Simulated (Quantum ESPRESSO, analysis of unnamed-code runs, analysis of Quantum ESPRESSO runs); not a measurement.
# Reproducing a measured charge-transition level: bond-centred H in GaAs (Quantum ESPRESSO), part 3 of 4

How near does this set-up come to the measured charge-transition level? Subject: bond-centred H in GaAs. Set-up: PBE, JTH 2.0 PBE, 32-site cell, PBE lattice, k: the single point 1/4 1/4 1/4 then 2x2x2 shifted, dielectric constants 10.9 and 12.9 (handbook). The model is a cell of 32 host atoms with 1 H put in. The level is the Fermi energy at which two charge states have equal formation energy, after a correction for the images of the charge. Other potentials or another program check that the number doesn't hang on one set of files.

Quantum ESPRESSO 7.5; PBE, JTH 2.0 PBE, 32-site cell, PBE lattice, k: the single point 1/4 1/4 1/4 then 2x2x2 shifted, dielectric constants 10.9 and 12.9 (handbook).

So far: The starting structure; Relaxation, charge +1; Single point, charge +1.

### 4. Relaxation, charge 0

Level of this step: Quantum ESPRESSO plane-wave DFT, PBE, JTH 2.0 PBE potentials; relaxation of all atoms of a defect supercell (Quantum ESPRESSO).

File pw.in:

```
&CONTROL
  calculation = 'relax'
  prefix = 'pwscf'
  outdir = './tmp'
  pseudo_dir = './pseudo'
  tprnfor = .true.
  disk_io = 'low'
  nstep = 70
  forc_conv_thr = 0.00078
  etot_conv_thr = 0.0001
/
&SYSTEM
  ibrav = 0
  nat = 33
  ntyp = 3
  ecutwfc = 40
  ecutrho = 240
  nbnd = 229
  occupations = 'smearing'
  smearing = 'fd'
  degauss = 0.00073499
  nspin = 2
  starting_magnetization(1) = 0.0385
  starting_magnetization(2) = 0.0333
  starting_magnetization(3) = 0.5
  tot_magnetization = 1
  nosym = .true.
/
&ELECTRONS
  conv_thr = 3d-08
  electron_maxstep = 100
  mixing_beta = 0.3
/
&IONS
  ion_dynamics = 'bfgs'
/
ATOMIC_SPECIES
Ga    69.7230 Ga.GGA_PBE-JTH.UPF
As    74.9216 As.GGA_PBE-JTH.UPF
H      1.0080 H.GGA_PBE-JTH.UPF
CELL_PARAMETERS angstrom
  -5.7429834146    5.7429834146   -5.7429834146
   5.7429834146    5.7429834146    5.7429834146
   5.7429834146   -5.7429834146   -5.7429834146
ATOMIC_POSITIONS crystal
Ga     0.0012887085   -0.0009646146    0.0009044661
Ga    -0.0010778725    0.2477684689    0.7480474366
Ga     0.0434899634    0.4998353487    0.5015619314
[... 4 atom lines left out ...]
Ga     0.2509096236    0.7522097287    0.0001717544
[... 1 atom line left out ...]
Ga     0.5008400615    0.2516752319    0.2523120955
[... 4 atom lines left out ...]
Ga     0.7484494990    0.4985065328    0.7503929675
Ga     0.7493777355    0.7476254928    0.4990061322
As    -0.0006652515   -0.0009154068    0.7476168569
As    -0.0021086929    0.2497101830    0.4999479427
As    -0.0019679082    0.5000310897    0.2500926462
As    -0.0008067863    0.7498554985    0.0015668130
[... 3 atom lines left out ...]
As     0.2521625762    0.7513971991    0.7502722113
[... 6 atom lines left out ...]
As     0.7035853599    0.4996339467    0.4983796511
[... 1 atom line left out ...]
H      0.8921553387    0.5253021555    0.5269729751
K_POINTS crystal
1
0.25 0.25 0.25 1.0
```

Command:

```console
OMP_NUM_THREADS=1 mpirun -n 4 pw.x -in pw.in > pw.out
```

Log:

```text
[banner, memory and clock lines left out]
          URL

     file Ga.GGA_PBE-JTH.UPF: wavefunction(s)  0S 4P 0P 3D 0D renormalized
     file As.GGA_PBE-JTH.UPF: wavefunction(s)  4S 0S 0P 3D 0D renormalized
     file H.GGA_PBE-JTH.UPF: wavefunction(s)  1S 0S 0P renormalized

     one sub-group per band group will be used

     bravais-lattice index     =            0
     lattice parameter (alat)  =      18.7974  a.u.
     unit-cell volume          =    5112.9233 (a.u.)^3
     number of atoms/cell      =           33
     number of atomic types    =            3
     number of electrons       =       449.00 (up: 225.00, down: 224.00)
     number of Kohn-Sham states=          229
     kinetic-energy cutoff     =      40.0000  Ry
     charge density cutoff     =     240.0000  Ry
     scf convergence threshold =      3.0E-08
     mixing beta               =       0.3000
     number of iterations used =            8  plain     mixing
     energy convergence thresh.=      1.0E-04
     force convergence thresh. =      7.8E-04
     Exchange-correlation= SLA PW PBX PBC
                           (   1   4   3   4   0   0   0)
     nstep                     =           70

     celldm(1)=  18.797369  celldm(2)=   0.000000  celldm(3)=   0.000000
     celldm(4)=   0.000000  celldm(5)=   0.000000  celldm(6)=   0.000000

     crystal axes: (cart. coord. in units of alat)
               a(1) = (  -0.577350   0.577350  -0.577350 )
               a(2) = (   0.577350   0.577350   0.577350 )
               a(3) = (   0.577350  -0.577350  -0.577350 )

     reciprocal axes: (cart. coord. in units 2 pi/alat)
               b(1) = (  0.000000  0.866025 -0.866025 )
               b(2) = (  0.866025  0.866025 -0.000000 )
               b(3) = (  0.866025  0.000000 -0.866025 )

     PseudoPot. # 1 for Ga read from file:
     Ga.GGA_PBE-JTH.UPF
     Pseudo is Projector augmented-wave + core cor, Zval = 13.0
     Generated using ATOMPAW code
     Shape of augmentation charge: BESSEL
     Using radial grid of 1052 points,  6 beta functions with:
                l(1) =   0
                l(2) =   0
                l(3) =   1
                l(4) =   1
                l(5) =   2
                l(6) =   2
     Q(r) pseudized with 0 coefficients

     PseudoPot. # 2 for As read from file:
     As.GGA_PBE-JTH.UPF
     Pseudo is Projector augmented-wave + core cor, Zval = 15.0
     Generated using ATOMPAW code
     Shape of augmentation charge: BESSEL
     Using radial grid of 1057 points,  6 beta functions with:
                l(1) =   0
                l(2) =   0
                l(3) =   1
                l(4) =   1
                l(5) =   2
                l(6) =   2
     Q(r) pseudized with 0 coefficients

     PseudoPot. # 3 for H  read from file:
     H.GGA_PBE-JTH.UPF
     Pseudo is Projector augmented-wave + core cor, Zval =  1.0
     Generated using ATOMPAW code
     Shape of augmentation charge: SINC**2
     Using radial grid of  777 points,  3 beta functions with:
                l(1) =   0
                l(2) =   0
                l(3) =   1
     Q(r) pseudized with 0 coefficients

     atomic species   valence    mass     pseudopotential
     Ga               13.00    69.72300     Ga( 1.00)
     As               15.00    74.92160     As( 1.00)
     H                 1.00     1.00800     H ( 1.00)

     Starting magnetic structure
     atomic species   magnetization
     Ga              0.038
     As              0.033
     H               0.500

     No symmetry found

   Cartesian axes

     site n.     atom                  positions (alat units)
         1        Ga     tau(   1) = (  -0.0007788  -0.0003351  -0.0018232  )
         2        Ga     tau(   2) = (   0.5755569  -0.2894585  -0.2882139  )
         3        Ga     tau(   3) = (   0.5530480   0.0241121  -0.0261058  )
         4        Ga     tau(   4) = (   0.5756022   0.2892567   0.2878698  )
         5        Ga     tau(   5) = (   0.2887096  -0.2877693  -0.5791449  )
         6        Ga     tau(   6) = (   0.2903137  -0.0005242  -0.2876345  )
         7        Ga     tau(   7) = (   0.2887125   0.2869485   0.0010295  )
         8        Ga     tau(   8) = (   0.2895249   0.5790521   0.2893266  )
         9        Ga     tau(   9) = (   0.0002889  -0.0011223  -0.5789933  )
        10        Ga     tau(  10) = (   0.0018171   0.2887925  -0.2895278  )
        11        Ga     tau(  11) = (   0.0006446   0.5777098  -0.0018702  )
        12        Ga     tau(  12) = (   0.5764463   0.2869578  -0.2881497  )
        13        Ga     tau(  13) = (  -0.2893582   0.2873945  -0.5759589  )
        14        Ga     tau(  14) = (  -0.2882283   0.5787123  -0.2900850  )
        15        Ga     tau(  15) = (   0.2889349   0.2866908  -0.5775442  )
        16        Ga     tau(  16) = (   0.2870897   0.5761939  -0.2891130  )
        17        As     tau(  17) = (   0.4314924  -0.4325494  -0.4317812  )
        18        As     tau(  18) = (   0.4340328  -0.1456923  -0.1432574  )
        19        As     tau(  19) = (   0.4342203   0.1431659   0.1454382  )
        20        As     tau(  20) = (   0.4342997   0.4315589   0.4324905  )
        21        As     tau(  21) = (   0.1452169  -0.1443155  -0.4312047  )
        22        As     tau(  22) = (   0.1461878   0.1436910  -0.1447860  )
        23        As     tau(  23) = (   0.1439390   0.4337018   0.1424912  )
        24        As     tau(  24) = (   0.7214031   0.1462356  -0.1449366  )
        25        As     tau(  25) = (  -0.1424675   0.1437829  -0.4325248  )
        26        As     tau(  26) = (  -0.1431113   0.4339684  -0.1456125  )
        27        As     tau(  27) = (   0.4334641   0.1427272  -0.4318967  )
        28        As     tau(  28) = (   0.4318928   0.4329073  -0.1460041  )
        29        As     tau(  29) = (  -0.4338087   0.4345296  -0.4319600  )
        30        As     tau(  30) = (   0.1446365   0.1435117  -0.7234965  )
        31        As     tau(  31) = (   0.1699882   0.4069394  -0.4054910  )
        32        As     tau(  32) = (   0.1447959   0.7203342  -0.1457518  )
        33        H      tau(  33) = (   0.0924452   0.5141215  -0.5160508  )

     number of k points=     1  Fermi-Dirac smearing, width (Ry)=  0.0007
                       cart. coord. in units 2pi/alat
        k(    1) = (   0.4330127   0.4330127  -0.4330127), wk =   1.0000000

     Dense  grid:   321193 G-vectors     FFT dimensions: (  96,  96,  96)

     Smooth grid:   174487 G-vectors     FFT dimensions: (  75,  75,  75)

     Generating pointlists ...
     new r_m :   0.0701 (alat units)  1.3181 (a.u.) for type    1
[...]
new conv_thr            =       0.0000000003 Ry

ATOMIC_POSITIONS (crystal)
Ga              -0.0003161326       -0.0001250211        0.0002736309
Ga               0.0037092151        0.2508105191        0.7514568739
Ga               0.0335417766        0.5011539601        0.5016958064
Ga               0.0035901849        0.7507785040        0.2510847358
Ga               0.2535067944        0.0009371076        0.7507625106
Ga               0.2536330897        0.2480796442        0.5009211863
Ga               0.2535275427        0.5004251521        0.2487749341
Ga               0.2536423359        0.7503412865        0.0015316561
Ga               0.4994788674        0.0017317269        0.5008602586
Ga               0.4878800659        0.2406827145        0.2411011080
Ga               0.4995550475        0.5004958894        0.0021935816
Ga               0.5069678406        0.7533945814        0.7538656301
Ga               0.7533096522        0.0000297591        0.2502628588
Ga               0.7531020399        0.2496698272        0.0003364687
Ga               0.7467171502        0.5005080158        0.7612885071
Ga               0.7466299595        0.7606332253        0.5008186542
[...]
NEW-OLD atomic charge density approx. for the potential
     Generating pointlists ...

     Self-consistent Calculation

     iteration #  1     ecut=    40.00 Ry     beta= 0.30
     Davidson diagonalization with overlap
     ethr =  1.00E-06,  avg # of iterations =  2.0

     Threshold (ethr) on eigenvalues was too large:
     Diagonalizing with lowered threshold

     Davidson diagonalization with overlap
     ethr =  1.28E-09,  avg # of iterations =  8.0

     total energy              =  -10156.92724429 Ry
     estimated scf accuracy    <       0.00000225 Ry

     total magnetization       =     1.00 Bohr mag/cell
     absolute magnetization    =     1.09 Bohr mag/cell

     iteration #  2     ecut=    40.00 Ry     beta= 0.30
     Davidson diagonalization with overlap
     ethr =  5.00E-10,  avg # of iterations =  4.0

     total energy              =  -10156.92724517 Ry
     estimated scf accuracy    <       0.00000070 Ry

     total magnetization       =     1.00 Bohr mag/cell
     absolute magnetization    =     1.09 Bohr mag/cell

     iteration #  3     ecut=    40.00 Ry     beta= 0.30
     Davidson diagonalization with overlap
     ethr =  1.55E-10,  avg # of iterations =  3.0

     total energy              =  -10156.92724567 Ry
     estimated scf accuracy    <       0.00000021 Ry

     total magnetization       =     1.00 Bohr mag/cell
     absolute magnetization    =     1.09 Bohr mag/cell

     iteration #  4     ecut=    40.00 Ry     beta= 0.30
     Davidson diagonalization with overlap
     ethr =  4.77E-11,  avg # of iterations =  3.5

     total energy              =  -10156.92724580 Ry
     estimated scf accuracy    <       0.00000003 Ry

     total magnetization       =     1.00 Bohr mag/cell
     absolute magnetization    =     1.09 Bohr mag/cell

     iteration #  5     ecut=    40.00 Ry     beta= 0.30
     Davidson diagonalization with overlap
     ethr =  7.22E-12,  avg # of iterations =  4.5

     total energy              =  -10156.92724582 Ry
     estimated scf accuracy    <          5.0E-09 Ry

     total magnetization       =     1.00 Bohr mag/cell
     absolute magnetization    =     1.09 Bohr mag/cell

     iteration #  6     ecut=    40.00 Ry     beta= 0.30
     Davidson diagonalization with overlap
     ethr =  1.10E-12,  avg # of iterations =  4.5

     total energy              =  -10156.92724582 Ry
     estimated scf accuracy    <          7.5E-10 Ry

     total magnetization       =     1.00 Bohr mag/cell
     absolute magnetization    =     1.09 Bohr mag/cell

     iteration #  7     ecut=    40.00 Ry     beta= 0.30
     Davidson diagonalization with overlap
     ethr =  1.66E-13,  avg # of iterations =  4.5

     Magnetic moment per site  (integrated on atomic sphere of radius R)
[...]
atom  26 (R=0.069)  charge= 10.4038  magn=  0.0007
     atom  27 (R=0.069)  charge= 10.4049  magn=  0.0035
     atom  28 (R=0.069)  charge= 10.4050  magn=  0.0035
     atom  29 (R=0.069)  charge= 10.4062  magn=  0.0041
     atom  30 (R=0.069)  charge= 10.4045  magn=  0.0007
     atom  31 (R=0.069)  charge= 10.4089  magn=  0.0384
     atom  32 (R=0.069)  charge= 10.4045  magn=  0.0007
     atom  33 (R=0.069)  charge=  0.8878  magn=  0.0290

     End of self-consistent calculation

 ------ SPIN UP ------------

          k = 0.4330 0.4330-0.4330 ( 21916 PWs)   bands (ev):

[...]
8.7119   9.2402   9.2935   9.2942   9.5373

 ------ SPIN DOWN ----------

          k = 0.4330 0.4330-0.4330 ( 21916 PWs)   bands (ev):

[...]
-3.8538  -3.7745  -3.7740  -3.7448  -2.7208  -2.5275  -2.5269  -2.5159
    -2.5149  -2.5120  -2.5074  -2.5025  -2.5022  -2.4838  -2.4828  -2.4174
     1.5491   1.8168   1.8191   1.8708   1.8756   1.8786   1.8799   1.8879
     1.9099   1.9118   1.9382   1.9387   3.7432   3.8930   3.9357   3.9363
     4.2581   4.8458   4.8462   4.8952   4.8965   4.9080   4.9236   4.9386
     4.9547   4.9554   5.1363   5.1367   5.7635   5.9724   5.9729   6.0368
     6.0406   6.0420   6.0580   6.1108   6.1116   6.1282   6.2004   6.2022
     7.1707   7.2994   7.3003   7.3603   7.3615   7.3643   7.3963   7.3975
     8.9977   9.2843   9.3077   9.3084   9.6229

     the spin up/dw Fermi energies are     8.9998    8.5660 ev

!    total energy              =  -10156.92724582 Ry
     total all-electron energy =    -10156.927246 Ry
     estimated scf accuracy    <          1.4E-10 Ry
     smearing contrib. (-TS)   =      -0.00000000 Ry
     internal energy E=F+TS    =  -10156.92724582 Ry

     The total energy is F=E-TS. E is the sum of the following terms:
     one-electron contribution =   -4746.56584835 Ry
     hartree contribution      =    2017.02198867 Ry
     xc contribution           =    -640.74774305 Ry
     ewald contribution        =   -3117.96179387 Ry
     one-center paw contrib.   =   -3668.67384921 Ry

     total magnetization       =     1.00 Bohr mag/cell
     absolute magnetization    =     1.09 Bohr mag/cell

     convergence has been achieved in   7 iterations

     Forces acting on atoms (cartesian axes, Ry/au):

[...]
atom   26 type  2   force =     0.00043363   -0.00038501    0.00003927
     atom   27 type  2   force =    -0.00040965    0.00057201    0.00021901
     atom   28 type  2   force =    -0.00035317   -0.00002420   -0.00027075
     atom   29 type  2   force =    -0.00022463   -0.00028454    0.00025014
     atom   30 type  2   force =     0.00036481    0.00019338    0.00053612
     atom   31 type  2   force =    -0.00029238    0.00000711    0.00010026
     atom   32 type  2   force =     0.00046260   -0.00014360    0.00000265
     atom   33 type  3   force =    -0.00036202    0.00002178    0.00003746

     Total force =     0.002470     Total SCF correction =     0.000062
     Energy error            =      1.8E-05 Ry
     Gradient error          =      5.8E-04 Ry/Bohr

     bfgs converged in  22 scf cycles and  21 bfgs steps
     (criteria: energy <  1.0E-04 Ry, force <  7.8E-04 Ry/Bohr)

     End of BFGS Geometry Optimization

     Final energy             =  -10156.9272458215 Ry

     File ./tmp/pwscf.bfgs deleted, as requested
Begin final coordinates

ATOMIC_POSITIONS (crystal)
[...]
As               0.5030994983        0.2515797456        0.0008558187
As               0.4973091096        0.5004844795        0.7541407019
As               0.4973423739        0.7536375494        0.5010161133
As               0.7540005615        0.0017239171        0.0021846414
As               0.7518220065        0.2493821866        0.7497996011
As               0.6918770699        0.5008581994        0.5014030017
As               0.7518078732        0.7492581352        0.2498428634
H                0.8625389470        0.5026358954        0.5034018244
End final coordinates
```

Step by step:

```
step  energy less that of the first step (eV)
   0                                   0.0000
   1                                  -0.1106
   2                                  -0.2005
   3                                  -0.2743
   4                                  -0.2955
   5                                  -0.3076
   6                                  -0.3189
   7                                  -0.3280
   8                                  -0.3317
   9                                  -0.3362
  10                                  -0.3416
  11                                  -0.3473
  12                                  -0.3505
  13                                  -0.3522
  14                                  -0.3532
  15                                  -0.3540
  16                                  -0.3549
  17                                  -0.3558
  18                                  -0.3567
  19                                  -0.3575
  20                                  -0.3580
  21                                  -0.3582
```

The atoms that moved most (Å):

```
atom      dx      dy      dz  length
 H33  -0.095  -0.165   0.175   0.259
Ga16   0.101   0.049   0.080   0.138
As31   0.092  -0.078   0.057   0.133
Ga10  -0.053  -0.073   0.076   0.118
Ga15   0.084  -0.061  -0.041   0.112
 Ga3   0.065  -0.050   0.064   0.104
As18  -0.056   0.021  -0.067   0.089
As19  -0.058   0.060  -0.023   0.086
```

Final coordinates:

```xyz
33
Lattice="-5.7430 5.7430 -5.7430 5.7430 5.7430 5.7430 5.7430 -5.7430 -5.7430" Properties=species:S:1:pos:R:3 pbc="T T T"
Ga    0.0027   -0.0041   -0.0005
Ga    5.7347   -2.8539   -2.8965
Ga    5.5667    0.1895   -0.1957
Ga    5.7331    2.8904    2.8491
Ga    2.8611   -2.8503   -5.7621
Ga    2.8449    0.0045   -2.9087
Ga    2.8466    2.9012   -0.0108
Ga    2.8613    5.7571    2.8437
Ga    0.0179    0.0020   -5.7350
Ga   -0.0350    2.7995   -2.8043
Ga    0.0180    5.7307   -0.0072
Ga    5.7447    2.9088   -2.9142
Ga   -2.8888    2.8892   -5.7633
Ga   -2.8893    5.7570   -2.8931
Ga    2.9581    2.7907   -5.7860
Ga    2.9566    5.7800   -2.7958
As    4.3036   -4.2992   -4.3312
As    4.2618   -1.4282   -1.4917
As    4.2616    1.4837    1.4235
As    4.3050    4.3274    4.2928
As    1.4264   -1.4329   -4.3259
As    1.4399    1.4070   -1.4135
As    1.4277    4.3195    1.4261
As    7.1793    1.4924   -1.4980
As   -1.4390    1.4456   -4.3345
As   -1.4396    4.3292   -1.4494
As    4.3493    1.3993   -4.3128
As    4.3492    4.3070   -1.4054
As   -4.3078    4.3276   -4.3329
As    1.4206    1.4438   -7.1916
As    1.7825    3.9703   -3.9766
As    1.4202    7.1858   -1.4495
H     0.8241    4.9491   -4.9579
```

Neighbours of H33 at the end:

```csv
atom,distance (Å)
As31,1.685
Ga3,1.712
Ga15,3.146
Ga16,3.148
Ga10,3.162
As24,3.288
As18,3.302
As19,3.303
```

Read from the output:

```
total moment                          : 1.000 μB
integral of the absolute spin density : 1.090 μB
```

From the first step to the last the energy fell by 0.358 eV, and the largest move was 0.26 Å (H33). Judged within 0.08 Å, the space group went from Cm to R3m.

[end of part 3 of 4]

[Logs are printed without paths, hosts, clocks, repeated set-up lines and the standing remarks that a program may print on its own settings, such as how far it seeks lower states.]

[Hosts, paths, dates, database ids (printed as entryN), source tags and the programs' standing remarks are cut or masked in the printed files.]

[For some hosts the program warned that the k-mesh of the response run may be too coarse for force constants and the static dielectric constant; such warnings are not shown here.]
